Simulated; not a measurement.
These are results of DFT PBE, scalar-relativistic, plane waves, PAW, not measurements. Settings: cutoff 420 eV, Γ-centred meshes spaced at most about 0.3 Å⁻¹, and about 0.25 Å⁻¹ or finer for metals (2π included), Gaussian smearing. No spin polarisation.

All energies are static (0 K, no zero-point motion).

Two relaxed structures of ScIn₃As₂:

A.

```yaml
crystal:
  lattice:
    - [3.00008, -7.01033, 0.00000]
    - [3.00008, 7.01033, 0.00000]
    - [0.00000, 0.00000, 3.90261]
  atoms:
    - { symbol: Sc, position: [0.00000, 0.00000, 0.00000] }
    - { symbol: In, position: [0.16986, 0.83014, 0.50000] }
    - { symbol: In, position: [0.83014, 0.16986, 0.50000] }
    - { symbol: In, position: [0.50000, 0.50000, 0.00000] }
    - { symbol: As, position: [0.63612, 0.36388, 0.50000] }
    - { symbol: As, position: [0.36388, 0.63612, 0.50000] }
```

B.

```yaml
crystal:
  lattice:
    - [5.70337, 0.00000, 0.00000]
    - [-2.85169, 4.93927, 0.00000]
    - [0.00000, 0.00000, 5.32833]
  atoms:
    - { symbol: Sc, position: [0.00000, 0.00000, 0.83283] }
    - { symbol: In, position: [0.50000, 0.50000, 0.47514] }
    - { symbol: In, position: [0.50000, 0.00000, 0.47514] }
    - { symbol: In, position: [0.00000, 0.50000, 0.47514] }
    - { symbol: As, position: [0.66667, 0.33333, 0.96769] }
    - { symbol: As, position: [0.33333, 0.66667, 0.96769] }
```

Problem. Which form is favoured at zero pressure, and by what margin per atom?

Solution. B is lower, by 25 meV/atom. A has space group Cmmm (No. 65), 27.4 Å³/atom and no gap on its mesh; B has space group P6mm (No. 183), 25.0 Å³/atom and no gap. Counting As atoms around In and Sc (those within 1.25 times the shortest such distance or 1.15 times the sum of covalent radii; a plus sign parts nearer from farther groups; the shortest distance is added where it is long for a bond; a slash parts the counts of unlike sites), A has Sc 8 from 4.1 Å, In 1+2/4 and B has Sc 6, In 4 from 3.1 Å. The denser one is the lower, and pressure would at first widen the difference. Even the lower one lies +0.13 eV/atom against the reference forms of the elements (uncorrected), so neither is stable at this level. In A, Sc is surrounded by 6 In at 3.00–3.08 Å; around In on a site of symmetry m2m lie 1 As at 2.72 Å, 2 As at 3.04 Å and 2 Sc at 3.08 Å; around As lie 3 In at 2.72–2.73 Å and 2 In at 3.04 Å; 1 more site not described. In B, Sc has 6 As at 3.37 Å and 6 In at 3.43 Å; In is surrounded by 4 In at 2.85 Å, 4 As at 3.10–3.17 Å and 2 Sc at 3.43 Å; As is surrounded by 6 In at 3.10–3.17 Å, 3 As at 3.29 Å and 3 Sc at 3.37 Å. Both come from invented guesses.

The k mesh leaves some 4 meV/atom of noise in the energy of each metallic cell. Cells relaxed within their symmetry can be saddle points.
